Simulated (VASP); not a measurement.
# AlNi in VASP: relaxation of the atoms with PBEsol

Aim: the relaxation of the atoms of AlNi with PBEsol.

All numbers are computed with VASP 6.6.1; they aren't measurements. Logs are shortened: lines on timing, memory, paths and dates and some standing lists are left out, and cuts for length are marked.

## (1) The slab as given

The cell holds a slab with vacuum, 16 atoms: a = 4.004 Å, b = 5.663 Å, c = 30.548 Å, α = 90.00°, β = 90.00°, γ = 90.00°.

The cell was built by a generator and needn't be a form met in nature.

## (2) Relaxation of the atoms, PBEsol

File INCAR:

```
SYSTEM = AlNi
ALGO = Normal
DIPOL = 0.5 0.5 0.500
EDIFF = 1E-6
EDIFFG = -0.02
ENCUT = 520
GGA = PS
IBRION = 2
IDIPOL = 3
ISIF = 2
ISMEAR = 1
LASPH = .True.
LCHARG = .False.
LDIPOL = .True.
LREAL = .False.
LWAVE = .False.
NELM = 120
NSW = 90
PREC = Accurate
SIGMA = 0.1
```

File KPOINTS:

```
k-points
0
Gamma
  8 6 1
  0 0 0
```

File POSCAR:

```
AlNi
1.0
    4.0044022200      0.0000000000      0.0000000000
    0.0000000000      5.6630800000      0.0000000000
    0.0000000000      0.0000000000     30.5484412800
Ni Al
8 8
Direct
    0.0000000000      0.7500000000      0.3995452200
    0.0000000000      0.2500000000      0.3995452200
    0.5000000000      0.7500000000      0.4665128900
    0.5000000000      0.2500000000      0.4665128900
    0.0000000000      0.7500000000      0.5334838400
    0.0000000000      0.2500000000      0.5334838400
    0.5000000000      0.7500000000      0.6004547800
    0.5000000000      0.2500000000      0.6004547800
    0.5000000000      0.5000000000      0.3995452200
    0.5000000000      0.0000000000      0.3995452200
    0.0000000000      0.5000000000      0.4665128900
    0.0000000000      0.0000000000      0.4665128900
    0.5000000000      0.5000000000      0.5334838400
    0.5000000000      0.0000000000      0.5334838400
    0.0000000000      0.5000000000      0.6004547800
    0.0000000000      0.0000000000      0.6004547800
```

Potentials or basis: VASP PAW PBE potentials, release 64 (Ni, Al).

Run with:

```
$ cat potpaw_PBE.64/Ni/POTCAR potpaw_PBE.64/Al/POTCAR > POTCAR
$ mpirun -np 1 vasp_std > vasp.out
```

OUTCAR:

```text
SYSTEM = AlNi
   EDIFF = 1E-6
   EDIFFG = -0.02
   ENCUT = 520
   GGA = PS
   IBRION = 2
   ISIF = 2
   ISMEAR = 1
   LASPH = .True.
   LREAL = .False.
   NELM = 120
   NSW = 90
   PREC = Accurate

 ion  position               nearest neighbor table
   1  0.000  0.750  0.400-   9 2.45  10 2.45   9 2.45  10 2.45  11 2.49  12 2.49   2 2.83   2 2.83
                             3 2.86   3 2.86
   2  0.000  0.250  0.400-   9 2.45  10 2.45   9 2.45  10 2.45  11 2.49  12 2.49   1 2.83   1 2.83
                             4 2.86   4 2.86
   3  0.500  0.750  0.467-  11 2.45  12 2.45  11 2.45  12 2.45   9 2.49  10 2.49  13 2.49  14 2.49
                             4 2.83   4 2.83   1 2.86   1 2.86   5 2.86   5 2.86
   4  0.500  0.250  0.467-  11 2.45  12 2.45  11 2.45  12 2.45   9 2.49  10 2.49  13 2.49  14 2.49
                             3 2.83   3 2.83   2 2.86   2 2.86   6 2.86   6 2.86
   5  0.000  0.750  0.533-  13 2.45  14 2.45  13 2.45  14 2.45  15 2.49  16 2.49  11 2.49  12 2.49
                             6 2.83   6 2.83   7 2.86   7 2.86   3 2.86   3 2.86
   6  0.000  0.250  0.533-  13 2.45  14 2.45  13 2.45  14 2.45  15 2.49  16 2.49  11 2.49  12 2.49
                             5 2.83   5 2.83   8 2.86   8 2.86   4 2.86   4 2.86
   7  0.500  0.750  0.600-  15 2.45  16 2.45  15 2.45  16 2.45  13 2.49  14 2.49   8 2.83   8 2.83
                             5 2.86   5 2.86
   8  0.500  0.250  0.600-  15 2.45  16 2.45  15 2.45  16 2.45  13 2.49  14 2.49   7 2.83   7 2.83
                             6 2.86   6 2.86
   9  0.500  0.500  0.400-   1 2.45   2 2.45   1 2.45   2 2.45   3 2.49   4 2.49  10 2.83  10 2.83
[... 23 lines left out ...]
 A1 = (   4.0044022200,   0.0000000000,   0.0000000000)
 A2 = (   0.0000000000,   5.6630800000,   0.0000000000)
 A3 = (   0.0000000000,   0.0000000000,  30.5484412800)

Analysis of symmetry for initial positions (statically):
=====================================================================
 Subroutine PRICEL returns following result:

  LATTYP: Found a simple orthorhombic cell.
 ALAT       =     2.8315400000
 B/A-ratio  =     1.4142135446
 C/A-ratio  =    10.7886313737

  Lattice vectors:

 A1 = (   0.0000000000,  -2.8315400000,   0.0000000000)
 A2 = (   4.0044022200,   0.0000000000,   0.0000000000)
 A3 = (   0.0000000000,   0.0000000000,  30.5484412800)

   2 primitive cells build up your supercell.

 Routine SETGRP: Setting up the symmetry group for a
 simple orthorhombic supercell.

 Subroutine GETGRP returns: Found  8 space group operations
 (whereof  4 operations were pure point group operations)
 out of a pool of  8 trial point group operations.

The static configuration has the point symmetry C_2v.
 The point group associated with its full space group is D_2h.

Analysis of symmetry for dynamics (positions and initial velocities):
=====================================================================
 Subroutine PRICEL returns following result:

  LATTYP: Found a simple orthorhombic cell.
 ALAT       =     2.8315400000
 B/A-ratio  =     1.4142135446
 C/A-ratio  =    10.7886313737

  Lattice vectors:

 A1 = (   0.0000000000,  -2.8315400000,   0.0000000000)
 A2 = (   4.0044022200,   0.0000000000,   0.0000000000)
 A3 = (   0.0000000000,   0.0000000000,  30.5484412800)

   2 primitive cells build up your supercell.

 Routine SETGRP: Setting up the symmetry group for a
 simple orthorhombic supercell.

 Subroutine GETGRP returns: Found  8 space group operations
 (whereof  4 operations were pure point group operations)
 out of a pool of  8 trial point group operations.

The dynamic configuration has the point symmetry C_2v.
 The point group associated with its full space group is D_2h.

 Subroutine INISYM returns: Found  8 space group operations
 (whereof  4 operations are pure point group operations),
 and found     2 'primitive' translations

----------------------------------------------------------------------------------------

                                     Primitive cell

  volume of cell :     346.3773

  direct lattice vectors                    reciprocal lattice vectors
     0.000000000 -2.831540000  0.000000000     0.000000000 -0.353164709  0.000000000
     4.004402220  0.000000000  0.000000000     0.249725164  0.000000000  0.000000000
     0.000000000  0.000000000 30.548441280     0.000000000  0.000000000  0.032734894

  length of vectors
     2.831540000  4.004402220 30.548441280     0.353164709  0.249725164  0.032734894

  position of ions in fractional coordinates (direct lattice)
     0.500000000  0.000000000  0.399545220
     0.500000000  0.500000000  0.466512890
     0.500000000  0.000000000  0.533483840
     0.500000000  0.500000000  0.600454780
     0.000000000  0.500000000  0.399545220
     0.000000000  0.000000000  0.466512890
     0.000000000  0.500000000  0.533483840
     0.000000000  0.000000000  0.600454780

  ion indices of the primitive-cell ions
   primitive index   ion index
                 1           1
                 2           3
                 3           5
                 4           7
                 5           9
                 6          11
                 7          13
                 8          15

----------------------------------------------------------------------------------------

 KPOINTS: k-points

Automatic generation of k-mesh.
 Grid dimensions read from file:
 generate k-points for:    8    6    1

 Generating k-lattice:

  Cartesian coordinates                     Fractional coordinates (reciprocal lattice)
     0.031215645  0.000000000  0.000000000     0.125000000  0.000000000  0.000000000
     0.000000000  0.029430392  0.000000000     0.000000000  0.166666667  0.000000000
     0.000000000  0.000000000  0.032734894     0.000000000  0.000000000  1.000000000

  Length of vectors
     0.031215645  0.029430392  0.032734894

  Shift w.r.t. Gamma in fractional coordinates (k-lattice)
     0.000000000  0.000000000  0.000000000

 Subroutine IBZKPT returns following result:
 ===========================================

 Found     20 irreducible k-points:

 Following reciprocal coordinates:
            Coordinates               Weight
  0.000000  0.000000  0.000000      1.000000
  0.125000  0.000000  0.000000      2.000000
  0.250000  0.000000  0.000000      2.000000
  0.375000  0.000000  0.000000      2.000000
  0.500000  0.000000  0.000000      1.000000
  0.000000  0.166667  0.000000      2.000000
[... 12 lines left out ...]
  0.375000  0.500000  0.000000      2.000000
  0.500000  0.500000  0.000000      1.000000
   k-points           NKPTS =     20   k-points in BZ     NKDIM =     20   number of bands    NBANDS=     62
   number of dos      NEDOS =    301   number of ions     NIONS =     16
   total plane-waves  NPLWV = 302400
   dimension x,y,z NGX =    30 NGY =   42 NGZ =  240
   dimension x,y,z NGXF=    60 NGYF=   84 NGZF=  480
   ions per type =               8   8
   NGX,Y,Z   is equivalent  to a cutoff of  12.45, 12.33, 13.06 a.u.
   NGXF,Y,Z  is equivalent  to a cutoff of  24.91, 24.66, 26.12 a.u.
 SYSTEM =  AlNi
   PREC   = accura    normal or accurate (medium, high low for compatibility)
   ISTART =      0    job   : 0-new  1-cont  2-samecut
   ICHARG =      2    charge: 1-file 2-atom 10-const
   ISPIN  =      1    spin polarized calculation?
   LNONCOLLINEAR =      F non collinear calculations
   LSORBIT =      F    spin-orbit coupling
   LASPH  =      T    aspherical Exc in radial PAW
   ENCUT  =  520.0 eV  38.22 Ry    6.18 a.u.   7.45 10.53 56.80*2*pi/ulx,y,z
   NELM   =    120;   NELMIN=  2; NELMDL= -5     # of ELM steps
   EDIFF  = 0.1E-05   stopping-criterion for ELM
   LREAL  =      F    real-space projection
   EDIFFG = -.2E-01   stopping-criterion for IOM
   NSW    =     90    number of steps for IOM
   IBRION =      2    ionic relax: 0-MD 1-quasi-New 2-CG
   NFREE  =      1    steps in history (QN), initial steepest desc. (CG)
   ISIF   =      2    stress and relaxation
   ISYM   =      2    0-nonsym 1-usesym 2-fastsym
   POTIM  = 0.5000    time-step for ionic-motion
   TEBEG  =    0.0;   TEEND  =   0.0 temperature during run
   PSTRESS=    0.0 pullay stress
   NELECT =     104.0000    total number of electrons
   NUPDOWN=      -1.0000    fix difference up-down
   EMIN   =  10.00;   EMAX   =-10.00  energy-range for DOS
   EFERMI =   0.00;   METHOD = LEGACY
   ISMEAR =     1;   SIGMA  =   0.10  broadening in eV -4-tet -1-fermi 0-gaus
   EFERMI_NEDOS =   21; number of points for ismear=-14 and -15
   IALGO  =     38    algorithm
   IMIX   =      4    mixing-type and parameters
     AMIX     =   0.40;   BMIX     =  1.00
     AMIX_MAG =   1.60;   BMIX_MAG =  1.00
  volume/ion in A,a.u.               =      43.30       292.18
  Fermi-wavevector in a.u.,A,eV,Ry     =   0.870081  1.644214 10.300157  0.757040
  Thomas-Fermi vector in A             =   1.988995
   LORBIT       =      0    0 simple, 1 ext, 2 COOP (PROOUT), +10 PAW based schemes
   GGA     = PS    functional components
   LHFCALC =     F    Hartree Fock is set to
   AEXX    =    0.0000 exact exchange contribution
   IVDW    =     0    specifies the selected vdW correction
   LEPSILON=     F    determine dielectric tensor
   LRPA    =     F    only Hartree local field effects (RPA)
 conjugate gradient relaxation of ions
 non-spin polarized calculation
 Methfessel and Paxton  Order N= 1 SIGMA  =   0.10
  energy-cutoff  :      520.00
  volume of cell :      692.75
 maximum number of plane-waves:     18707
 NGX is ok and might be reduce to    30
   NGX = 15   NGY = 21   NGZ =113

--------------------------------------- Ionic step        1  -------------------------------------------

 number of electron     103.9999955 magnetization

 Free energy of the ion-electron system (eV)
  ---------------------------------------------------
  ext. energy  EPLUGINS =         0.00000000
  ---------------------------------------------------
  free energy    TOTEN  =       -87.33490663 eV

  energy without entropy =      -87.33664538  energy(sigma->0) =      -87.33548621

------------------------ aborting loop because EDIFF is reached ----------------------------------------

  FORCE on cell =-STRESS in cart. coord.  units (eV):
  Direction    XX          YY          ZZ          XY          YZ          ZX
  --------------------------------------------------------------------------------------
  -------------------------------------------------------------------------------------
  Total       -1.8535170     -7.0876113     -2.4186747      0.0000000      0.0000000      0.0000000
  in kB       -4.2867455    -16.3919654     -5.5938213      0.0000000      0.0000000      0.0000000
  external PRESSURE =      -8.7575107 kB  Pullay stress =       0.0000000 kB
[... 39 lines left out ...]
 number of electron     103.9999923 magnetization

------------------------ aborting loop because EDIFF is reached ----------------------------------------

 vacuum level on the upper side and lower side of the slab       (xc-potential included)         0.001        -0.009

  FORCE on cell =-STRESS in cart. coord.  units (eV):
  Direction    XX          YY          ZZ          XY          YZ          ZX
  --------------------------------------------------------------------------------------
  -------------------------------------------------------------------------------------
  Total       -2.4255310     -6.8034711     -2.0896781      0.0000000      0.0000000      0.0000000
  in kB       -5.6096785    -15.7348166     -4.8329302      0.0000000      0.0000000      0.0000000
  external PRESSURE =      -8.7258084 kB  Pullay stress =       0.0000000 kB
[... 287 lines left out ...]
--------------------------------------- Ionic step        8  -------------------------------------------

 number of electron     103.9999885 magnetization

 dipolmoment           0.000000      0.000000      0.001367 electrons x Angstroem

 Free energy of the ion-electron system (eV)
  ---------------------------------------------------
  ext. energy  EPLUGINS =         0.00000000
  ---------------------------------------------------
  free energy    TOTEN  =       -87.62495732 eV

  energy without entropy =      -87.61896327  energy(sigma->0) =      -87.62295930

 E-fermi :  -0.7458     XC(G=0):  -3.9553

 val. band max:       -0.7493185655   @ k =   0.3750   0.3333   0.0000
 cond. band min:      -0.7375894242   @ k =   0.2500   0.3333   0.0000
 fundamental gap:      0.0117291413
 Fermi energy:        -0.7457760988

 k-point     1 :       0.0000    0.0000    0.0000
  band No.  band energies     occupation
      1     -11.5400      2.00000
      2     -10.0862      2.00000
      3      -8.1680      2.00000
      4      -7.2706      2.00000
      5      -7.1833      2.00000
      6      -6.4378      2.00000
[... 1289 lines left out ...]
     61       2.9874      0.00000
     62       2.9875      0.00000

------------------------ aborting loop because EDIFF is reached ----------------------------------------

 vacuum level on the upper side and lower side of the slab       (xc-potential included)        -0.119        -0.130

  FORCE on cell =-STRESS in cart. coord.  units (eV):
  Direction    XX          YY          ZZ          XY          YZ          ZX
  --------------------------------------------------------------------------------------
  -------------------------------------------------------------------------------------
  Total       -3.8706645     -5.6537731      0.0040534      0.0000000      0.0000000      0.0000000
  in kB       -8.9519298    -13.0758374      0.0093745      0.0000000      0.0000000      0.0000000
  external PRESSURE =      -7.3394642 kB  Pullay stress =       0.0000000 kB
[... 31 lines left out ...]
  FREE ENERGIE OF THE ION-ELECTRON SYSTEM (eV)
  ---------------------------------------------------
  free  energy   TOTEN  =       -87.6249573180 eV

  energy  without entropy=      -87.6189632714  energy(sigma->0) =      -87.62295930

 reached required accuracy - stopping structural energy minimisation

 vacuum level on the upper side and lower side of the slab         3.955         3.945
```

It took 89 min on 1 thread of Intel Xeon 6975P-C (Granite Rapids), shared host; peak memory 1.1 GiB.

Results:

| Property | Result |
| --- | --- |
| Free energy | -87.6250 eV |
| Energy gained by relaxing | 18.1 meV/atom |
| Ionic steps | 8 |
| Largest force after relaxing | 0.016 eV/Å |
| Band gap on the k mesh | none (metal or under the smearing width) |

Forces on the atoms (eV/Å):
```
Ni   0.000  0.000 -0.001
Ni   0.000  0.000 -0.001
Ni   0.000  0.000 -0.008
Ni   0.000  0.000 -0.008
Ni   0.000  0.000  0.008
Ni   0.000  0.000  0.008
Ni   0.000  0.000  0.001
Ni   0.000  0.000  0.001
Al   0.000  0.000  0.008
Al   0.000  0.000  0.008
Al   0.000  0.000 -0.016
Al   0.000  0.000 -0.016
Al   0.000  0.000  0.016
Al   0.000  0.000  0.016
Al   0.000  0.000 -0.008
Al   0.000  0.000 -0.008
```

Step by step:
```
step  energy change (eV)  largest force (eV/Å)  pressure (GPa)
   1              0.0000                0.7501           -0.88
   2             -0.1733                0.4852           -0.87
   3             -0.2653                0.2780           -0.80
   4             -0.2815                0.1048           -0.83
   5             -0.2835                0.0755           -0.83
   6             -0.2863                0.0596           -0.81
   7             -0.2896                0.0320           -0.75
   8             -0.2901                0.0159           -0.73
```

Final structure:
```
Ni Al
1.0
     4.00440    0.00000    0.00000
     0.00000    5.66308    0.00000
     0.00000    0.00000   30.54844
Ni Al
8 8
Direct
  0.00000 0.75000 0.40342
  0.00000 0.25000 0.40342
  0.50000 0.75000 0.46762
  0.50000 0.25000 0.46762
  0.00000 0.75000 0.53238
  0.00000 0.25000 0.53238
  0.50000 0.75000 0.59658
  0.50000 0.25000 0.59658
  0.50000 0.50000 0.39712
  0.50000 0.00000 0.39712
  0.00000 0.50000 0.46635
  0.00000 0.00000 0.46635
  0.50000 0.50000 0.53365
  0.50000 0.00000 0.53365
  0.00000 0.50000 0.60288
  0.00000 0.00000 0.60288
```

Caveat: the PAW data sets were made with another functional, which shifts forces and pressure a little.
